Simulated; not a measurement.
Theory: DFT PBE, scalar-relativistic, plane waves, PAW. All cells share a 420 eV cutoff and Γ-centred k meshes spaced about 0.3 Å⁻¹ or finer (0.25 for metals, 2π included). No spin polarisation.

Relaxed structures of AgC2, with energies over the first row. Coordination counts C atoms around Ag (those within 1.25 times the shortest such distance or 1.15 times the sum of covalent radii, 1.27 where that leaves under three; a plus sign parts nearer from farther groups; the shortest distance is added where it exceeds 1.18 times the sum of covalent radii).

```json
{"#": "1", "form": "Pmmn", "sites": "Ag 2a; C 4e", "V (Å³/atom)": "15.5", "coordination": "Ag 2+4+4 from 3.7 Å", "ΔE (meV/atom)": "0"}
{"#": "2", "form": "R3m", "sites": "Ag 3a; C 3a, 3a", "V (Å³/atom)": "16.4", "coordination": "Ag 10+15 from 4.4 Å", "ΔE (meV/atom)": "59"}
```

A further structure, relaxed alike:

```cif
data_structure
_symmetry_space_group_name_H-M 'P 1'
_symmetry_Int_Tables_number 1
_cell_length_a 2.5561
_cell_length_b 2.5561
_cell_length_c 16.6174
_cell_angle_alpha 90.000
_cell_angle_beta 90.000
_cell_angle_gamma 120.000
_cell_volume 94.02
loop_
_atom_site_label
_atom_site_type_symbol
_atom_site_fract_x
_atom_site_fract_y
_atom_site_fract_z
_atom_site_occupancy
Ag1 Ag 0.66667 0.33333 0.25000 1
Ag2 Ag 0.33333 0.66667 0.75000 1
C1 C 0.33333 0.66667 0.50001 1
C2 C 0.33333 0.66667 0.99999 1
C3 C 0.66667 0.33333 0.00001 1
C4 C 0.66667 0.33333 0.49999 1
```

Q: Where does it fall in the ranking, and at what energy?

A: It is the highest, 77 meV/atom above row 1, with space group P6_3/mmc (No. 194) and 15.7 Å³/atom. Counting C atoms around Ag, this cell has Ag 8+18 from 4.2 Å and row 1 has Ag 2+4+4 from 3.7 Å. This cell and row 1 both hold C–C nets. Ag is surrounded by 6 Ag at 2.56 Å; C has 3 C at 1.48 Å.

Even the lowest cell shown lies +0.26 eV/atom against the elements' standard structures at this level. For metals, differences of a few meV/atom aren't resolved. No dispersion correction is applied, so the spacing and binding between layers, chains or molecules are poorly described (Pmmn, R3m, P6_3/mmc), and this can change margins and order among such cells. Row 1 has imaginary phonons (to 40i cm⁻¹ on its k mesh, which matters in a metal), so it may be a saddle point. A kick in its own cell came back all the same. With atoms moved at random, row 2 (by 59 meV/atom) fell into a lower structure and the further cell came back. Some structure types and database cells were kept out of the candidates from the start, so a known form may be missing.

Wall-clock times, where recorded: PBE cell relaxation (3 runs, 3 to 6 atoms), 7.2 s to 2 min each on one thread; PBE phonon run, 2.7 min on 3 threads. They ran on AMD EPYC 9R45 (Zen 5). Launch command of the longest: `dft run input.yaml --threads 3 --pin off --max-ram 7680MiB --backend cpu --events-out ev --progress --plain --runs-dir out`. The times give a sense of scale, and aren't a controlled comparison. The hosts were shared, and the program was a development build.
